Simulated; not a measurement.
An input:

```yaml
crystal:
  lattice:
    - [-3.0369540785, 2.6247051926, 1.3326098831]
    - [2.6247051926, -3.0369540785, 1.3326098831]
    - [2.2815463682, 2.2815463682, -2.0876444726]
  atoms:
    - { symbol: Ru, position: [0.9807913948, 0.0192086052, 0.0] }
    - { symbol: Ru, position: [0.7692086052, 0.2307913948, 0.5] }
hamiltonian:
  xc: pbe
  pseudopotentials:
    kind: paw
    paw:
      Ru: "pseudopotentials/Ru.paw"
basis:
  ecutwfc: 420
  fft_grid_basis: typed
kpoints:
  mp_grid: { grid: [19, 19, 13], shift: [0, 0, 0] }
magnetization:
  spin_polarized: false
scf:
  occupations: { method: fermi_dirac, width: 0.1 }
  lower_state_search: "off"
output:
  stress: true
  write_density: true
  write_potential: true
  elf: true
  volumetric_format: npy
```

Output

```
Engine: dft, x86_64-unknown-linux-gnu
Pseudopotentials: kind: paw
Pseudopotential: Ru, paw, valence charge 16, recommended cutoff 420 eV (normal) 
Functional definition: PBE
  parameter kappa = 0.804
  parameter beta = 0.06672455060314922
  exchange = pbe_x(kappa = kappa, mu = beta*pi^2/3)
  correlation = pbe_c(beta = beta)
Crystal: 2 atoms, lattice volume = 29.555 Å³
Basis set: ecut = 420 eV, 601 PW (Γ)
Bands: 20, of which v1, the nominal top of the filled ones, is band 16 counted from 1 (15 counted from 0)
Symmetry: 4 space group operations
Space group: C2/c (ITA 15), of the structure as read, at distance tolerance 3.1e-5 Å
k-points: 1240 of 4693
Non-local potential: Ru, projectors of the file, l = 0: 3, l = 1: 2, l = 2: 2, l = 3: 1
PAW form: soft (Blöchl's): semilocal exchange-correlation on the pseudo side does not see the compensation charge
PAW one-centre angular grid: Ru, 590 points (default); XC on 64 Gauss nodes
Initial density: superposition of atomic densities (neutral atoms: chi_scale 0, normalization atom), corrected by the library's trained network
Initial wavefunctions: pseudopotential atomic-orbital guess
Functional: x = pbe(κ = 0.804, μ = 0.2195149727645171), c = pbe(β = 0.06672455060314922)
SCF iter   1: F=—  HF=-11756.758971 eV  |F-HF|=—  |Δ(HF+E_count)|=         —  Δρ=9.22e-3  dr2=9.19e-3  ethr=1.77e-3  ⟨swp⟩=4.9  Hψ=97562  notcnv=0
SCF iter   2: F=—  HF=-11756.759966 eV  |F-HF|=—  |Δ(HF+E_count)|=   9.94e-4  Δρ=5.14e-3  dr2=3.21e-3  ethr=2.87e-5  ⟨swp⟩=2.3  Hψ=52449  notcnv=0
SCF iter   3: F=—  HF=-11756.760372 eV  |F-HF|=—  |Δ(HF+E_count)|=   4.06e-4  Δρ=7.30e-4  dr2=2.67e-4  ethr=1.00e-5  ⟨swp⟩=2.0  Hψ=34795  notcnv=0
SCF iter   4: F=—  HF=-11756.760319 eV  |F-HF|=—  |Δ(HF+E_count)|=   5.26e-5  Δρ=3.23e-4  dr2=5.94e-5  ethr=8.33e-7  ⟨swp⟩=2.3  Hψ=40995  notcnv=0
SCF iter   5: F=—  HF=-11756.760307 eV  |F-HF|=—  |Δ(HF+E_count)|=   1.22e-5  Δρ=1.24e-4  dr2=6.66e-6  ethr=1.86e-7  ⟨swp⟩=2.0  Hψ=33538  notcnv=0
SCF iter   6: F=—  HF=-11756.760306 eV  |F-HF|=—  |Δ(HF+E_count)|=   1.13e-6  Δρ=3.38e-5  dr2=5.55e-7  ethr=2.08e-8  ⟨swp⟩=2.0  Hψ=34477  notcnv=0
SCF iter   7: F=-11756.760305 eV  HF=-11756.760306 eV  |F-HF|=1.24e-8  |Δ(HF+E_count)|=   1.25e-7  Δρ=6.08e-6  dr2=1.64e-8  ethr=3.13e-10  ⟨swp⟩=8.9  Hψ=179650  notcnv=0
SCF 1 converged in 7 iterations: F = -11756.760305 eV  dr2 = 1.64e-8
SCF converged after 7 iterations
Free energy (F): -11756.760305 eV
Harris-Foulkes:  -11756.760306 eV  (|F-HF|=1.24e-8)
Internal energy: -11756.707183 eV  (E = F + TS)
E sigma→0 (E₀):  -11756.733744 eV
Entropy (-TS):   -0.053123 eV (-26.561 meV/atom)
Fermi energy:    21.204895 eV
--- Per-component energies (eV) ---
  E_band       = -175.655771
  E_kinetic    = 1027.970261
  E_local      = -2840.564884  (includes V_loc(G=0)·N_el)
  E_nonlocal   = 686.931905
  E_hartree    = 935.665901
  E_xc         = -380.333217
  E_vxc        = -477.400096  (∫ρ·V_xc dr)
  E_paw        = -6921.807079  (= ΣΔE_a)
  E_vpaw       = -443.920529  (= ΣTr[D̂ρ^β])
  E_aug_tail   = -0.000358  (compensation charges beyond the density's cutoff)
  E_ewald      = -4264.569712
  E_smearing   = -0.053123  (= −TS)
  E_closure    = 0.000000  (closes the sum)
  Σ components = -11756.760305   (vs F -11756.760305, Δ=0.00e0)
--- Stress (GPa, compression-positive) ---
        0.060329       0.009085       0.061419
        0.009085       0.060329       0.061419
        0.061419       0.061419      -0.180281
  P = ⅓ Tr σ = -0.0199 GPa (-0.199 kbar)
--- Band table (eV; the first three rows and the last of 1240) ---
  k-point 0: bands = ["-51.8312", "-51.5659", "-22.2508", "-21.6626", "-21.5407", "-21.2373", "-21.2205", "-21.2085", "13.7990", "15.1620", "16.1037", "18.0787", "18.4220", "19.7095", "20.1581", "21.1264", "21.3340", "22.4567", "23.3632", "24.8592"]
  k-point 1: bands = ["-51.8244", "-51.5667", "-22.2357", "-21.6911", "-21.5337", "-21.2556", "-21.2390", "-21.2163", "13.9644", "15.3352", "16.1093", "18.1048", "18.4109", "19.6518", "20.1785", "20.6365", "21.7629", "22.4341", "22.7060", "25.7083"]
  k-point 2: bands = ["-51.8048", "-51.5695", "-22.1924", "-21.7676", "-21.5136", "-21.3517", "-21.2446", "-21.2419", "14.4345", "15.8092", "16.1316", "18.1130", "18.4079", "19.4813", "20.0444", "20.2539", "21.9138", "22.1868", "22.3976", "27.1245"]
  k-point 1239: bands = ["-51.6548", "-51.6371", "-22.2967", "-22.2876", "-21.3686", "-21.3407", "-21.3299", "-21.3199", "15.6270", "15.7123", "17.8024", "18.2705", "19.1803", "19.2175", "21.3837", "21.5341", "21.8675", "22.0447", "22.7998", "23.3463"]
```

Launched by

```sh
dft run input.yaml --threads 1 --pin off --max-ram 3584MiB --backend cpu --events-out ev --progress --plain --runs-dir out
```

On 1 thread of Intel(R) Xeon(R) Platinum 8259CL CPU @ 2.50GHz (Skylake/Cascade Lake) (shared host) this took about 78 s of wall time and 74 s of CPU time.
